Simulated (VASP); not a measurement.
# WSe₂: G0W0 on PBE, by vacuum

WSe₂, sheet, 3 atoms in the cell. PBE, GW; PAW potentials Se_GW, W_sv_GW (PBE set).

| Vacuum (Å) | Quasiparticle gap on the mesh (eV) | Gap of the starting point on the mesh (eV) | Quasiparticle gap at the zone centre (eV) | Starting gap at the zone centre (eV) | Correction of the gap between the band edges on the mesh (eV) | Time (s) |
|---|---|---|---|---|---|---|
| 6 | 2.07 | 1.53 | 3.92 | 3.24 | 0.53 | 60 |
| 9 | 2.21 | 1.53 | 3.94 | 3.19 | 0.68 | 78 |
| 12 | 2.27 | 1.53 | 4.00 | 3.19 | 0.74 | 108 |
| 15 | 2.33 | 1.53 | 4.06 | 3.19 | 0.80 | 175 |

Limits: spin-orbit coupling is left out, which changes the gap somewhat with W; the sum over empty states is short: their number is 0.6 times that of the plane waves under the response cutoff; the gaps are those between levels on the mesh, so a band edge that lies off it isn't seen; the Coulomb term isn't truncated, so periodic images screen the sheet at any of these heights, and a lone sheet's gap is wider.

## Input of the first row

INCAR.step1:
```
  PREC = Accurate
  ENCUT = 350
  ISMEAR = 0
  SIGMA = 0.05
  LASPH = T
  LREAL = F
  GGA = PE
  ALGO = Normal
  EDIFF = 1E-8
  NELM = 150
  LWAVE = T
  LCHARG = F
  KPAR = 4
```

INCAR.step2, as INCAR.step1 but for:
```
- ALGO = Normal
- NELM = 150
+ ALGO = Exact
+ NELM = 1
+ ISTART = 1
+ NBANDS = 100
+ LOPTICS = T
```

INCAR.step3:
```
  PREC = Accurate
  ENCUT = 350
  ISMEAR = 0
  SIGMA = 0.05
  LASPH = T
  LREAL = F
  GGA = PE
  ALGO = EVGW0
  NBANDS = 100
  NBANDSGW = 17
  ENCUTGW = 80
  NOMEGA = 96
  PRECFOCK = Fast
  ISTART = 1
  LWAVE = F
  LCHARG = F
  NELMGW = 1
  OMEGAMAX = 20
  KPAR = 4
```

KPOINTS:
```
k-points
0
Gamma
  6 6 1
```

POSCAR:
```
WSe2
1.0
    3.3276276689      0.0000000000      0.0000000000
   -1.6638138344     -2.8818100956      0.0000000000
    0.0000000000      0.0000000000     -9.3640059313
Se W
2 1
Direct
    0.0000000000      0.0000000000      0.3203757048
    0.0000000000      0.0000000000      0.6796242952
    0.6666666667      0.3333333333      0.5000000000
```

Commands (each step's output is kept before the next begins):
```
cat potpaw_PBE.64/Se_GW/POTCAR potpaw_PBE.64/W_sv_GW/POTCAR > POTCAR
cp INCAR.step1 INCAR
mpirun -np 4 vasp_std > vasp.out
cp INCAR.step2 INCAR
mpirun -np 4 vasp_std > vasp.out
cp INCAR.step3 INCAR
mpirun -np 4 vasp_std > vasp.out
```

VASP 6.6.1 took 60 s on 4 cores (Intel Xeon Platinum 8259CL @ 2.50GHz (Skylake/Cascade Lake)), a shared host.
